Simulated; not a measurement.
KCl (NiAs type) at its r2SCAN geometry, run in a plane-wave code at 3 levels of theory. Spin-unpolarised throughout. Whether this structure exists isn't addressed.

The r2SCAN input:
```yaml
crystal:
  lattice:
    - [4.3400777506, 0.0, 0.0]
    - [-2.1700388753, 3.7586175864, 0.0]
    - [0.0, 0.0, 7.6359720758]
  atoms:
    - { symbol: K, position: [0.0, 0.0, 0.0] }
    - { symbol: K, position: [0.0, 0.0, 0.5] }
    - { symbol: Cl, position: [0.3333333333, 0.6666666667, 0.25] }
    - { symbol: Cl, position: [0.6666666667, 0.3333333333, 0.75] }
kpoints:
  mp_grid: { grid: [12, 12, 4] }
  band_path:
    path:
      - [0.0, 0.0, 0.0]
      - [0.5, 0.0, 0.0]
      - [0.3333333333, 0.3333333333, 0.0]
      - [0.0, 0.0, 0.5]
      - [0.5, 0.0, 0.5]
      - [0.3333333333, 0.3333333333, 0.5]
    npoints: 1
hamiltonian:
  xc: r2scan
scf:
  occupations: { method: fixed }
  n_extra_bands: 5
output:
  forces: true
  stress: true
  eigenvalues: true
  write_density: true
  write_potential: true
  elf: true
  volumetric_format: npy
```

Main results, then, where recorded, the levels near the gap in eV from the Fermi energy (columns number the bands from 0), one row a point of the path (Γ, M, K, A, L, H):
```
Crystal: 4 atoms, lattice volume = 124.563 Å³
Symmetry: 24 space group operations
Space group: P63/mmc (ITA 194)
```
```
Basis set: ecut = 500 eV, 3141 PW (Γ)
Bands: 21, of which v1, the nominal top of the filled ones, is band 16 counted from 1 (15 counted from 0)
k-points: 57 of 576
Free energy (F): -5260.830717 eV
Fermi energy:    0.511295 eV
--- Stress (GPa, compression-positive) ---
        0.041054       0.000000       0.000000
        0.000000       0.041054       0.000000
        0.000000       0.000000       0.012433
  P = ⅓ Tr σ = 0.0315 GPa (0.315 kbar)
```
```tsv
band_11	band_12	band_13	band_14	band_15	band_16	band_17	band_18
-0.265	-0.265	-0.155	0.000	0.000	5.765	7.937	8.129
-0.639	-0.542	-0.447	-0.344	-0.215	7.306	8.356	8.415
-0.690	-0.690	-0.473	-0.473	-0.339	8.265	8.265	9.004
-0.684	-0.136	-0.136	-0.136	-0.136	6.968	6.968	8.564
-0.911	-0.422	-0.422	-0.279	-0.279	7.942	7.942	8.527
-0.704	-0.568	-0.568	-0.456	-0.456	8.641	8.641	8.909
```

With r2SCAN the gap is 5.76 eV and direct, at Γ.

DDH-PBE0. Against the first input these blocks differ (the band path and keys that only write files left aside):
```yaml
crystal:
  host: atoms
kpoints:
  mp_grid: { grid: [6, 6, 2] }
hamiltonian:
  xc:
    exchange: pbe
    correlation: pbe
    exx: { coeff: inverse_dielectric }
```

```
ε∞ on k-mesh 6×6×4 of a primitive cell: xx 2.3146, yy 2.3146, zz 2.3481; 3/Tr ε∞, of that cell with its empty space = 0.4299667256191151; k-mesh period / interband length 22.24, judged at a direct gap of 5.126 eV
Basis set: ecut = 420 eV, 2443 PW (Γ)
Bands: 21, of which v1, the nominal top of the filled ones, is band 16 counted from 1 (15 counted from 0)
k-points: 14 of 72
hybrid outer 1: dexx = +2.521e-2 eV, tail = 9.40e-5 eV
hybrid outer 2: dexx = +3.619e-6 eV, tail = 1.84e-7 eV, Δε = 4.48e-3 eV
hybrid outer 3: dexx = +9.842e-9 eV, tail = 2.39e-9 eV, Δε = 3.05e-4 eV, ΔF = 3.47e-18 eV/Å
Free energy (F): -5249.650450 eV
Fermi energy:    -1.471249 eV
--- Stress (GPa, compression-positive) ---
        0.214993       0.000000       0.000000
        0.000000       0.214993       0.000000
        0.000000       0.000000       0.175992
  P = ⅓ Tr σ = 0.2020 GPa (2.020 kbar)
```
```tsv
band_11	band_12	band_13	band_14	band_15	band_16	band_17	band_18
-0.293	-0.293	-0.164	0.000	0.000	8.681	11.137	11.243
-0.719	-0.588	-0.495	-0.382	-0.248	10.481	11.398	11.598
-0.760	-0.760	-0.518	-0.518	-0.392	11.433	11.433	12.313
-0.737	-0.150	-0.150	-0.150	-0.150	9.931	9.931	11.833
-1.013	-0.464	-0.464	-0.314	-0.314	11.152	11.152	11.565
-0.776	-0.644	-0.644	-0.499	-0.499	11.821	11.821	12.113
```

The DDH-PBE0 gap is direct at Γ: 8.68 eV. The mean stress, +0.2 GPa, is small, and the program warns that its thresholds are loose for a hybrid's stress.

PBE0. Against the first input these blocks differ (the band path and keys that only write files left aside):
```yaml
kpoints:
  mp_grid: { grid: [6, 6, 2] }
hamiltonian:
  xc: pbe0
```

```
Basis set: ecut = 420 eV, 2443 PW (Γ)
Bands: 21, of which v1, the nominal top of the filled ones, is band 16 counted from 1 (15 counted from 0)
k-points: 14 of 72
hybrid outer 1: dexx = +5.499e-3 eV, tail = 1.88e-5 eV
hybrid outer 2: dexx = +2.416e-7 eV, tail = 8.63e-9 eV, Δε = 2.54e-3 eV
Free energy (F): -5246.554552 eV
Fermi energy:    -0.455255 eV
--- Stress (GPa, compression-positive) ---
        0.456166       0.000000       0.000000
        0.000000       0.456166       0.000000
        0.000000       0.000000       0.448582
  P = ⅓ Tr σ = 0.4536 GPa (4.536 kbar)
```
```tsv
band_11	band_12	band_13	band_14	band_15	band_16	band_17	band_18
-0.284	-0.284	-0.159	0.000	0.000	7.175	9.604	9.628
-0.686	-0.572	-0.475	-0.369	-0.235	8.922	9.880	9.995
-0.731	-0.731	-0.501	-0.501	-0.372	9.873	9.873	10.631
-0.721	-0.146	-0.146	-0.146	-0.146	8.407	8.407	10.213
-0.975	-0.447	-0.447	-0.301	-0.301	9.574	9.574	10.010
-0.746	-0.619	-0.619	-0.483	-0.483	10.249	10.249	10.535
```

PBE0 gives a direct gap of 7.17 eV at Γ. The mean stress, +0.5 GPa, is small, and the program warns that its thresholds are loose for a hybrid's stress.

The hybrids run on coarser meshes, which limits their stresses and small splittings of levels.

Totals of different functionals can't be compared.

The meshes of the hybrids are coarse, so their gaps aren't converged to the digits shown.

Timing: 7 timed runs behind this (inputs of 4 atoms) took 19 s to 4.5 min of wall time each (median 43 s), on 2 threads of Intel Xeon at 2.5 GHz (Skylake/Cascade Lake). Of these: PBE band structure, 19 s; r2SCAN single point, 34 s; PBE relaxation, 34 s; r2SCAN relaxation, 43 s; PBE0 single point, 4.5 min. Launch command: `dft run input.yaml --threads 2 --pin off --max-ram 2211MiB --backend cpu --events-out ev --progress --plain --runs-dir out`. The times give a sense of scale, and aren't a controlled comparison. The machines were shared with other jobs. The program was a development build.
